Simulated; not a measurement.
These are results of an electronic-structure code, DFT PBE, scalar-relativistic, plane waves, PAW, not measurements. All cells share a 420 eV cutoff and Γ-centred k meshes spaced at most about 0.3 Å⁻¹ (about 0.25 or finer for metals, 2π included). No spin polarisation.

All energies are static (0 K, no zero-point motion).

Question: Order these relaxed structures of SrTa2O5 by energy, lowest first, with the energy over the lowest of them.
A.

```cif
data_structure
_symmetry_space_group_name_H-M 'P4/mmm'
_symmetry_Int_Tables_number 123
_cell_length_a 3.9624
_cell_length_b 3.9624
_cell_length_c 7.3078
_cell_angle_alpha 90.000
_cell_angle_beta 90.000
_cell_angle_gamma 90.000
_cell_volume 114.73
loop_
_atom_site_label
_atom_site_type_symbol
_atom_site_symmetry_multiplicity
_atom_site_Wyckoff_symbol
_atom_site_fract_x
_atom_site_fract_y
_atom_site_fract_z
_atom_site_occupancy
Sr1 Sr 1 a 0.00000 0.00000 0.00000 1
Ta1 Ta 2 h 0.50000 0.50000 0.71150 1
O1 O 1 c 0.50000 0.50000 0.00000 1
O2 O 4 i 0.00000 0.50000 0.72563 1
```

B.

```cif
data_structure
_symmetry_space_group_name_H-M 'Cmcm'
_symmetry_Int_Tables_number 63
_cell_length_a 3.8461
_cell_length_b 10.9038
_cell_length_c 11.1835
_cell_angle_alpha 90.000
_cell_angle_beta 90.000
_cell_angle_gamma 90.000
_cell_volume 469.01
loop_
_atom_site_label
_atom_site_type_symbol
_atom_site_symmetry_multiplicity
_atom_site_Wyckoff_symbol
_atom_site_fract_x
_atom_site_fract_y
_atom_site_fract_z
_atom_site_occupancy
Sr1 Sr 4 c 0.00000 0.19932 0.25000 1
Ta1 Ta 8 f 0.50000 0.37093 0.43161 1
O1 O 8 f 0.00000 0.04443 0.39933 1
O2 O 8 f 0.00000 0.31712 0.45154 1
O3 O 4 c 0.50000 0.34279 0.25000 1
```

C.

```cif
data_structure
_symmetry_space_group_name_H-M 'Cmmm'
_symmetry_Int_Tables_number 65
_cell_length_a 4.1358
_cell_length_b 12.2890
_cell_length_c 3.9752
_cell_angle_alpha 90.000
_cell_angle_beta 90.000
_cell_angle_gamma 90.000
_cell_volume 202.04
loop_
_atom_site_label
_atom_site_type_symbol
_atom_site_symmetry_multiplicity
_atom_site_Wyckoff_symbol
_atom_site_fract_x
_atom_site_fract_y
_atom_site_fract_z
_atom_site_occupancy
Sr1 Sr 2 b 0.50000 0.00000 0.00000 1
Ta1 Ta 4 j 0.50000 0.33425 0.50000 1
O1 O 4 i 0.50000 0.34250 0.00000 1
O2 O 2 d 0.00000 0.00000 0.50000 1
O3 O 4 j 0.50000 0.15652 0.50000 1
```

Answer: C (0 meV/atom), A (169 meV/atom), B (190 meV/atom). Forms: C Cmmm; A P4/mmm; B Cmcm. Counting O atoms around Sr and Ta (those within 1.25 times the shortest such distance or 1.15 times the sum of covalent radii, 1.27 where that leaves under three; a plus sign parts nearer from farther groups): C has Sr 12, Ta 6; A has Sr 12, Ta 5; B has Sr 6, Ta 5+1. All come from invented guesses.

The k mesh leaves some 4 meV/atom of noise in the energy of each metallic cell. These runs have no spin–orbit coupling, which can matter for Ta. Cells relaxed within their symmetry can be saddle points. Some candidate types were left out of the draw beforehand, so a known form may be missing.
